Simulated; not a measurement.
The system is TiAs.

```xyz
2
Lattice="1.8269 -2.4282 0.0000 1.8269 2.4282 0.0000 0.0000 0.0000 3.5422" Properties=species:S:1:pos:R:3 pbc="T T T"
Ti    0.0000    0.0000    0.0000
As    1.8269    0.0000    1.7711
```

The cell was built by a generator and needn't be a form met in nature.

* Program: an electronic-structure code
* Task: single point
* Functional: PBE
* Potentials or basis: built-in PAW
* Cutoff: 420 eV (not typed: the program's choice for these potentials)
* k mesh: 9 × 9 × 8
* Occupations: fermi-dirac, width 0.05 eV
* Spin: no spin polarisation

On this cell: pressure 6.6 GPa; largest force under 0.003 eV/Å; band gap on the k mesh none (metal or under the smearing width).

The same run follows on a disturbed copy (atoms moved at random, drawn with an rms of 0.05 Å):

```
Ti As
1.0
     1.82687   -2.42817    0.00000
     1.82687    2.42817    0.00000
     0.00000    0.00000    3.54223
Ti As
1 1
Direct
  0.00534 0.00093 0.01768
  0.48662 0.49587 0.49378
```

Question: What does the disturbed cell give?

Answer: The energy (extrapolated to zero smearing) moves by +22.7 meV/atom; pressure 7.4 GPa; largest force 0.970 eV/Å; band gap on the k mesh none (metal or under the smearing width).

Forces in eV/Å, atoms in the order of the input:
```
Ti  -0.449 -0.052 -0.858
As   0.449  0.052  0.858
```

Stress tensor (GPa, compression positive):
```
 7.88  0.05  0.82
 0.05  7.26 -0.09
 0.82 -0.09  7.05
```

Of two timed runs behind this (PBE single point; inputs of 2 atoms), the shorter took 2.5 s of wall time and the longer 8.2 s, on one thread of Intel Xeon at 2.3 GHz. Launch command: `dft run input.yaml --threads 1 --pin off --max-ram 3584MiB --backend cpu --events-out ev --progress --plain --runs-dir out`. The hosts were shared, and the program was a development build.
